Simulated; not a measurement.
AgBr, DFT, PBE, PAW with the program's default frozen-core files, scalar-relativistic, run on 1 thread of Arm Neoverse V1 on a shared host.

The structure comes from a relaxation in the same program, started in the rocksalt type. Whether it is a known phase or the ground state wasn't checked. The listed cell was then made from it by scaling, straining or moving an atom.

Command: `dft run input.yaml --threads 1 --pin off --max-ram 2048MiB --backend cpu --events-out ev --progress --plain --runs-dir out`

```yaml
crystal:
  lattice:
    - [-0.0876134384, 2.8766412275, 2.8766412275]
    - [2.8766412275, -0.0876134384, 2.8766412275]
    - [2.8766412275, 2.8766412275, -0.0876134384]
  atoms:
    - { symbol: Ag, position: [0.0, 0.0, 0.0] }
    - { symbol: Br, position: [0.5, 0.5, 0.5] }
kpoints:
  mp_grid: { grid: [13, 13, 13] }
scf:
  occupations: { method: fermi_dirac, width: 0.03 }
hamiltonian:
  xc: pbe
  pseudopotentials: { kind: paw }
output:
  forces: true
  stress: true
  eigenvalues: true
  efg: { contact_densities: true }
```

(1) How large is the problem that the program sets up?

(2) Estimate the wall time and the peak memory.

(3) And the same cell and mesh by all-electron LAPW, asked for forces, stress, eigenvalues, on the same hardware?

(4) And the same cell and mesh by all-electron PAW (datasets made for this crystal), asked for forces, stress, eigenvalues, efg, on the same hardware?

## Answers

(1) 231 irreducible k-points, 959 plane waves at Γ, 17 bands.

(2) 10 s of wall time for 6 SCF iterations, with a peak of 0.46 GiB. Times on shared machines scatter by tens of per cent.

(3) 65 s, peak memory 0.94 GiB.

(4) 18 s, peak memory 0.63 GiB.
